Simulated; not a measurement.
Si7NiO16: converged, but where?

The cell (24 atoms) is Si7NiO16 as a small unrelaxed cell with one substitutional d or f atom. One Si of COD entry 9006290 is replaced by Ni, with no charge compensation. Forces or pressure are large, so the cell is far from its computed equilibrium.

Level of theory: DFT, PBE+U, PAW, plane waves, scalar-relativistic (development build ahead of 0.2.0).

```yaml
crystal:
  lattice:
    - [7.4953, 0.0, 0.0]
    - [0.0, 8.6203, 0.0]
    - [0.0, 0.0, 4.7305]
  atoms:
    - { symbol: Si, position: [0.18343148, 0.14979645, 0.34772906] }
    - { symbol: Si, position: [0.80735069, 0.84566372, 0.85897485] }
    - { symbol: Si, position: [0.19067612, 0.84903568, 0.65335408] }
    - { symbol: Ni, position: [0.81536719, 0.15531132, 0.14791367], spin: 2.0 }
    - { symbol: O, position: [0.31268728, 0.20676622, 0.08747091] }
    - { symbol: O, position: [0.6902332, 0.78997037, 0.57455741] }
    - { symbol: O, position: [0.30856536, 0.79106598, 0.89602412] }
    - { symbol: O, position: [0.6919231, 0.21183918, 0.41869226] }
    - { symbol: O, position: [0.50518699, 0.60797645, 0.24082814] }
    - { symbol: O, position: [0.50331144, 0.39535776, 0.73890757] }
    - { symbol: O, position: [0.70800958, 0.9988769, 0.9926965] }
    - { symbol: O, position: [0.29168483, 0.99446612, 0.48968726] }
    - { symbol: Si, position: [0.69387636, 0.65772783, 0.34654409] }
    - { symbol: Si, position: [0.31016723, 0.34447327, 0.86332628] }
    - { symbol: Si, position: [0.68583624, 0.34996525, 0.62893115] }
    - { symbol: Si, position: [0.30802919, 0.65801401, 0.14004593] }
    - { symbol: O, position: [0.81605111, 0.70944603, 0.08919882] }
    - { symbol: O, position: [0.18577886, 0.2880437, 0.5940286] }
    - { symbol: O, position: [0.81477476, 0.29807623, 0.92590839] }
    - { symbol: O, position: [0.19004286, 0.7092121, 0.40101633] }
    - { symbol: O, position: [0.00253182, 0.09594467, 0.25077145] }
    - { symbol: O, position: [0.00260755, 0.89705848, 0.74378897] }
    - { symbol: O, position: [0.21343184, 0.51498144, 0.01090637] }
    - { symbol: O, position: [0.78569734, 0.50398784, 0.4901503] }
  symmetry: { detect: false, time_reversal: true }
magnetization:
  spin_polarized: true
hamiltonian:
  xc: pbe
  pseudopotentials: { kind: paw }
  hubbard:
    sites:
      - { site: 3, l: d, u_eff: 6.2, starting_ns: [{ spin: up, occupation_matrix: s3up }, { spin: down, occupation_matrix: s3down }] }
    occupation_matrices:
      s3up:
        matrix:
          - [0.999999, 0.0, 0.0, 0.0, 0.0]
          - [0.0, 0.999999, 0.0, 0.0, 0.0]
          - [0.0, 0.0, 0.999999, 0.0, 0.0]
          - [0.0, 0.0, 0.0, 0.999999, 0.0]
          - [0.0, 0.0, 0.0, 0.0, 0.999999]
      s3down:
        matrix:
          - [0.999999, 0.0, 0.0, 0.0, 0.0]
          - [0.0, 0.999999, 0.0, 0.0, 0.0]
          - [0.0, 0.0, 1.0e-06, 0.0, 0.0]
          - [0.0, 0.0, 0.0, 1.0e-06, 0.0]
          - [0.0, 0.0, 0.0, 0.0, 0.999999]
basis:
  ecutwfc: 420
kpoints:
  mp_grid: { grid: [2, 1, 2] }
scf:
  occupations: { method: gaussian, width: 0.01 }
  lower_state_search: "off"
  max_iter: 200
output:
  forces: true
  stress: true
  write_density: true
  write_potential: true
  elf: true
  volumetric_format: npy
```

The run was started with:
```sh
dft run input.yaml --threads 4 --pin off --max-ram 9216MiB --backend cpu --events-out ev --progress --plain --runs-dir out
```

It took 16 s on 4 threads of Arm Neoverse V1 (shared host), peak memory 0.92 GiB.

The end of the output:

```
SCF converged after 29 iterations
Magnetization: 2.0000 μB (72.0000 up, 70.0000 down)
Absolute magnetization: 2.3225 μB (∫|ρ↑−ρ↓|, with the PAW one-centre terms)
Spin contamination: 0.1137 ħ² per cell (⟨S²⟩ above its minimum at these occupations)
Per-site moments (μB) at R_I (Å): [(0.0036, 0.6207), (0.0032, 0.6611), (-5.8704e-5, 0.6311), (1.3838, 0.6478), (-0.0023, 0.6566), (0.0013, 0.6474), (-0.0004, 0.6321), (0.0573, 0.6402), (-0.0001, 0.6435), (0.0035, 0.6249), (0.0570, 0.6776), (0.0137, 0.6833), (0.0002, 0.6435), (0.0001, 0.6566), (0.0070, 0.6249), (1.1837e-6, 0.6385), (-0.0030, 0.6547), (-0.0002, 0.6814), (0.0334, 0.6673), (-0.0006, 0.6523), (0.1220, 0.6207), (-0.0021, 0.6311), (-0.0001, 0.6385), (-0.0092, 0.6767)]
Free energy (F): -19380.245592 eV
Harris-Foulkes:  -19380.245592 eV  (|F-HF|=4.39e-8)
Internal energy: -19380.245592 eV  (E = F + TS)
E sigma→0 (E₀):  -19380.245592 eV
Fermi energy:    3.222959 eV
--- Specified on-site occupations, and those of the state reported ---
  electrons in the specified blocks: 8.0000 specified, 7.9634 found
  site 3 (l=d) ↓: largest change of an orbital's occupation 0.7496; electrons 3.0000 specified, 3.2318 found; spectral distance 0.7425
  site 3 (l=d) ↑: largest change of an orbital's occupation 0.2412; electrons 5.0000 specified, 4.7316 found; spectral distance 0.2417
--- Forces (eV/Å), atoms counted from 1 ---
  atom   1  Si     6.24915049     0.30750818     3.42041404
  atom   2  Si    -1.24851080     0.64529289    -1.57869402
  atom   3  Si     2.67060983    -0.40590340    -5.31045758
  atom   4  Ni    -4.85146979    -0.13719826    -2.21098512
  atom   5  O      0.06938379    -0.17994878     0.61960336
  atom   6  O      0.37321498     1.77989053     2.45362367
  atom   7  O      2.28583709    -0.61718131     2.67151677
  atom   8  O     -2.54076335    -0.51452503     1.88917654
  atom   9  O     -1.38545974    -0.20811021    -0.72621212
  atom  10  O     -3.96068619     0.64341746     1.71122490
  atom  11  O     -0.66505581    -1.98883413    -1.36016546
  atom  12  O     -1.09833886     1.22060816    -0.19134077
  atom  13  Si     1.66266590    -1.40718272     0.99478037
  atom  14  Si    -2.60297679     2.51571409    -0.63894773
  atom  15  Si     5.57770679     1.32043114     1.02027161
  atom  16  Si     0.28603254     1.62264155     0.50828693
  atom  17  O      0.99253345     0.08954428    -1.15047939
  atom  18  O      0.07186974    -0.06578825    -0.10798146
  atom  19  O     -0.95127225     4.18732973    -4.37391140
  atom  20  O     -0.94517584     1.35666961     2.08923307
  atom  21  O      3.46469257    -4.01323583     1.25183428
  atom  22  O     -3.25549302     0.52849773     1.12731736
  atom  23  O      0.05695143    -5.62118839    -2.64038448
  atom  24  O     -0.25544941    -1.05847047     0.53226698
--- Stress (GPa, compression-positive) ---
       22.129702      -1.044145       0.815693
       -1.044123       8.917724       0.134647
        0.815704       0.134687      11.778014
  P = ⅓ Tr σ = 14.2751 GPa (142.751 kbar)
```

The mesh is coarse, so energy differences (and at times their sign) aren't converged.

A static U favours moments and orbital order; the result depends on U and need not be the measured state. With one magnetic atom in the cell its copies can only be parallel; orders in a larger cell may lie lower.

Site moments are taken inside atomic spheres and don't add up to the total.

Eigenvalues of the Hubbard occupation matrices: Ni4 up 0.76 0.99 0.99 1.00 1.00, down 0.35 0.41 0.49 0.99 1.00.

Task: Has the SCF ended in the lowest solution? If not, by how much is it too high?

Result: As far as the runs go, yes: it is the lowest of 3 states reached by 12 converged runs, and the next lies 14.3 meV/atom higher (weakly magnetic, site moments Ni4 -0.09 μB, total 0.00 μB per cell, a gap of 0.92 eV on the k-mesh). The typed fillings weren't kept. That doesn't prove a ground state. The order of the states may change once the cell relaxes. Only collinear orders within this cell were tried; the true ground state may need a larger cell.
